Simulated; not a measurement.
**Tl₂S: from a trial structure to a relaxed crystal**

Theory: DFT PBE, scalar-relativistic, plane waves, PAW. Cutoff 420 eV, Γ-centred k mesh, Gaussian smearing, no spin polarisation in the final step.

The start puts Tl₂S on the sites of a reported TbCd2 cell (P6/mmm, No. 191), with S in place of Tb, Tl in place of Cd, at a guessed volume.

```xyz
3
Lattice="5.2578 0.0000 0.0000 -2.6289 4.5534 0.0000 0.0000 0.0000 3.6982" Properties=species:S:1:pos:R:3 pbc="T T T"
Tl    0.0000    3.0356    1.8491
Tl    2.6289    1.5178    1.8491
S     0.0000    0.0000    0.0000
```

Cell and atoms relax at zero pressure; the relaxation can't lower the symmetry of the start.

Energies over the elements count from the elements' standard structures at the same level, with no empirical corrections.

**Question.** Describe the relaxed structure.

**Answer.** It keeps P6/mmm (No. 191). Conventional cell: a = 5.197 Å, c = 3.739 Å. Tl has 3 Tl at 3.00 Å, 6 S at 3.54 Å and 2 Tl at 3.74 Å; S is coordinated by 12 Tl at 3.54 Å and 2 S at 3.74 Å.

```cif
data_structure
_symmetry_space_group_name_H-M 'P6/mmm'
_symmetry_Int_Tables_number 191
_cell_length_a 5.1967
_cell_length_b 5.1967
_cell_length_c 3.7391
_cell_angle_alpha 90.000
_cell_angle_beta 90.000
_cell_angle_gamma 120.000
_cell_volume 87.45
loop_
_atom_site_label
_atom_site_type_symbol
_atom_site_symmetry_multiplicity
_atom_site_Wyckoff_symbol
_atom_site_fract_x
_atom_site_fract_y
_atom_site_fract_z
_atom_site_occupancy
Tl1 Tl 2 d 0.33333 0.66667 0.50000 1
S1 S 1 a 0.00000 0.00000 0.00000 1
```

**Question.** What are its volume, energy, density and gap?

**Answer.** The volume per atom is 29.1 Å³. The density is 8.4 g/cm³. The energy over the elements is 0.07 eV/atom and the gap on the 12×12×12 mesh is 0 eV (a metal).

The final run used a 12×12×12 mesh on its 3-atom cell and 0.10 eV smearing. The k mesh leaves about 4 meV/atom of noise in metals. Weakly bound directions are ill-defined at this level, which has no dispersion term. Spin–orbit coupling is left out. Symmetry constrained the relaxation, so the result can be a saddle point.

Cost: 2 runs of about 1.1 core-minutes in all, on Arm Neoverse V1 (shared hosts).